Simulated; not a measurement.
Calculated with an electronic-structure code: EuF2, single run

The command:

```bash
dft run input.yaml --threads 1 --pin off --max-ram 2560MiB --backend cpu --events-out ev --progress --plain --runs-dir out
```

The input file (plane waves):

```yaml
crystal:
  lattice:
    - [0.0, 3.0012249, 3.0012249]
    - [3.0012249, 0.0, 3.0012249]
    - [3.0012249, 3.0012249, 0.0]
  atoms:
    - { symbol: Eu, position: [0.0, 0.0, 0.0], spin: 6.8 }
    - { symbol: F, position: [0.25, 0.25, 0.25] }
    - { symbol: F, position: [0.75, 0.75, 0.75] }
kpoints:
  mp_grid: { grid: [5, 5, 5], shift: [0, 0, 0] }
magnetization:
  spin_polarized: true
scf:
  occupations: { method: fermi_dirac, width: 0.001 }
hamiltonian:
  pseudopotentials: { kind: paw }
  xc: r2scan
basis:
  ecutwfc: 500
output:
  forces: true
  stress: true
  eigenvalues: true
accuracy: medium
```

Origin of the cell: a known structure type with other elements, at an estimated volume, so it need not be a known compound.

Output (shortened):

```
Pseudopotentials: kind: paw
Pseudopotential: Eu, paw, valence charge 17, recommended cutoff 500 eV (meta_gga), Eu.paw
Pseudopotential: F, paw, valence charge 7, recommended cutoff 500 eV (meta_gga), F.paw
Functional definition: r2SCAN
  exchange = r2scan_x(k0 = k0, k1 = k1, a1 = a1)
  correlation = r2scan_c
Crystal: 3 atoms, lattice volume = 54.066 Å³
Basis set: ecut = 500 eV, 1363 PW (Γ), exchange–correlation on 128×128×128 points (64 copies of the dense FFT grid, shifted against one another)
Bands: 23, of which v1, the nominal top of the filled ones, is band 16 counted from 1 (15 counted from 0)
Symmetry: 48 space group operations
Space group: Fm-3m (ITA 225), of the structure as read, at distance tolerance 3.8e-5 Å
[… 9 lines left out …]
Initial density: superposition of atomic densities (chi_scale 0.1, normalization cell)
Starting moments: Σ|m| = 6.8 μB on 1 of 3 sites
Functional: x = r2scan, c = r2scan; τ floored in thin density (d = 2e-4 eV/Å³)
SCF iter   1: F=—  HF=-10405.333764 eV  Δρ=7.36e-2  dr2=5.33e0  dr2_τ=8.08e-2  dr2_m=6.92e-1  M=6.984 μB ∫|m|=6.995 μB
SCF iter   2: F=—  HF=-10404.469100 eV  Δρ=1.59e-2  dr2=4.93e-1  dr2_τ=2.54e-2  dr2_m=1.66e-3  M=6.984 μB ∫|m|=6.998 μB  defer=15  κ⁻¹=1.0e0(r=1)
SCF iter   3: F=—  HF=-10404.984866 eV  Δρ=1.19e-2  dr2=1.54e-1  dr2_τ=4.61e-3  dr2_m=3.62e-4  M=6.984 μB ∫|m|=7.005 μB  defer=15  κ⁻¹=2.2e-2(r=2)
SCF iter   4: F=—  HF=-10405.399107 eV  Δρ=8.72e-3  dr2=6.53e-2  dr2_τ=1.62e-3  dr2_m=2.41e-3  M=6.984 μB ∫|m|=7.022 μB  defer=15  κ⁻¹=3.9e-3(r=3)
SCF iter   5: F=—  HF=-10405.761129 eV  Δρ=5.04e-3  dr2=3.08e-2  dr2_τ=6.30e-4  dr2_m=7.94e-4  M=6.984 μB ∫|m|=7.041 μB  defer=15  κ⁻¹=5.8e-4(r=4)
SCF iter   6: F=—  HF=-10405.951178 eV  Δρ=4.45e-3  dr2=1.97e-2  dr2_τ=2.08e-4  dr2_m=8.29e-4  M=6.984 μB ∫|m|=7.052 μB  defer=15  κ⁻¹=2.3e-4(r=5)
SCF iter   7: F=—  HF=-10406.005666 eV  Δρ=1.21e-2  dr2=7.30e-2  dr2_τ=3.07e-4  dr2_m=2.07e-2  M=7.000 μB ∫|m|=7.060 μB  defer=19  κ⁻¹=1.3e-4(r=6)
SCF iter   8: F=—  HF=-10406.068253 eV  Δρ=2.94e-3  dr2=4.48e-3  dr2_τ=3.49e-5  dr2_m=9.55e-4  M=7.000 μB ∫|m|=7.069 μB  defer=22  κ⁻¹=5.0e-5(r=7)
SCF iter   9: F=—  HF=-10406.093974 eV  Δρ=2.71e-3  dr2=4.41e-3  dr2_τ=1.28e-5  dr2_m=9.58e-4  M=7.000 μB ∫|m|=7.070 μB  defer=15  κ⁻¹=2.8e-5(r=8)
SCF iter  10: F=—  HF=-10406.097653 eV  Δρ=2.67e-4  dr2=3.17e-5  dr2_τ=2.13e-6  dr2_m=2.95e-6  M=7.000 μB ∫|m|=7.071 μB  defer=14  κ⁻¹=7.3e-5(r=8)
SCF iter  11: F=—  HF=-10406.097826 eV  Δρ=1.23e-4  dr2=9.12e-6  dr2_τ=2.06e-7  dr2_m=1.02e-6  M=7.000 μB ∫|m|=7.071 μB  defer=14  κ⁻¹=2.1e-5(r=8)
SCF iter  12: F=—  HF=-10406.097765 eV  Δρ=1.97e-4  dr2=2.10e-5  dr2_τ=6.63e-8  dr2_m=5.24e-6  M=7.000 μB ∫|m|=7.071 μB  defer=14  κ⁻¹=3.4e-6(r=8)
SCF iter  13: F=—  HF=-10406.097835 eV  Δρ=5.63e-5  dr2=1.73e-6  dr2_τ=3.83e-9  dr2_m=3.87e-7  M=7.000 μB ∫|m|=7.071 μB  defer=14  κ⁻¹=1.3e-7(r=8)
SCF iter  14: F=—  HF=-10406.097834 eV  Δρ=2.28e-5  dr2=2.50e-7  dr2_τ=8.83e-10  dr2_m=5.90e-8  M=7.000 μB ∫|m|=7.071 μB  defer=14  κ⁻¹=3.6e-8(r=8)
SCF iter  15: F=—  HF=-10406.097835 eV  Δρ=3.39e-6  dr2=6.68e-9  dr2_τ=1.41e-10  dr2_m=1.50e-9  M=7.000 μB ∫|m|=7.071 μB  defer=14  κ⁻¹=6.5e-9(r=8)
SCF iter  16: F=-10406.097835 eV  HF=-10406.097835 eV  Δρ=2.63e-6  dr2=3.69e-9  dr2_τ=7.31e-12  dr2_m=8.53e-10  M=7.000 μB ∫|m|=7.071 μB
SCF 1 converged in 16 iterations: F = -10406.097835 eV  dr2 = 3.69e-9
the search or the solves at the SCF's close seem to have found levels that the self-consistency loop had missed (the run counts 1). By its estimate they hold under 1e-12 electrons; where the […]
this state was not tested for a lower state beside it, because the mixer in use, unlike msr1, does not test its closes by its own steps (another_mixer; see scf.mixing.algorithm and scf.lower_state_search)
SCF converged after 16 iterations
Magnetization: 7.0000 μB (19.0000 up, 12.0000 down)
Absolute magnetization: 7.0711 μB (∫|ρ↑−ρ↓|, with the PAW one-centre terms)
Spin contamination: 0.0090 ħ² per cell (⟨S²⟩ above its minimum at these occupations)
Per-site moments (μB) at R_I (Å): [(6.825212, 1.072144), (-0.009043, 1.072144), (-0.009043, 1.072144)]
Free energy (F): -10406.097835 eV
Harris-Foulkes:  -10406.097835 eV  (|F-HF|=2.67e-9)
Internal energy: -10406.097835 eV  (E = F + TS)
E sigma→0 (E₀):  -10406.097835 eV
Fermi energy:    9.932469 eV
--- Per-component energies (eV) ---
  E_band       = -91.197106
  E_kinetic    = 762.178567
  E_local      = -3184.337870  (includes V_loc(G=0)·N_el)
  E_nonlocal   = 630.579138
  E_hartree    = 1247.344610
  E_xc         = -328.103494
  E_vxc        = -456.326774  (∫ρ·V_xc dr)
  E_paw        = -6819.725626  (= ΣΔE_a)
  E_vpaw       = -368.424113  (= ΣTr[D̂ρ^β])
  E_aug_tail   = 0.002157  (compensation charges beyond the density's cutoff)
  E_vtau       = 30.445969  (kinetic-family band-sum trace: ∫τ·v_τ [+ j·A + Jᵃ·Aᵃ] dr)
  E_ewald      = -2714.253278
  E_core_change = 0.217960  (= ΣΔE_core)
  E_smearing   = -0.000000  (= −TS)
  Σ components = -10406.097835   (vs F -10406.097835, Δ=0.00e0)
--- Forces (eV/Å), atoms counted from 1 ---
  atom   1  Eu    -0.000000     0.000000     0.000000
  atom   2  F      0.000000    -0.000000     0.000000
  atom   3  F      0.000000    -0.000000    -0.000000
  max |Σ_I F_I| component: 1.04e-17 eV/Å
--- Stress (GPa, compression-positive) ---
       -6.046771      -0.000000      -0.000000
        0.000000      -6.046771       0.000000
       -0.000000       0.000000      -6.046771
  P = ⅓ Tr σ = -6.0468 GPa (-60.468 kbar)
```

Caveats: f shells without a U or exact exchange are poorly placed; no spin-orbit coupling, though heavy elements are present; one start, so the magnetic state may not be the lowest.

Time: 9.2 s on 1 thread of Arm Neoverse V2, on a shared host, peak memory 0.47 GiB, from the program's own first density.
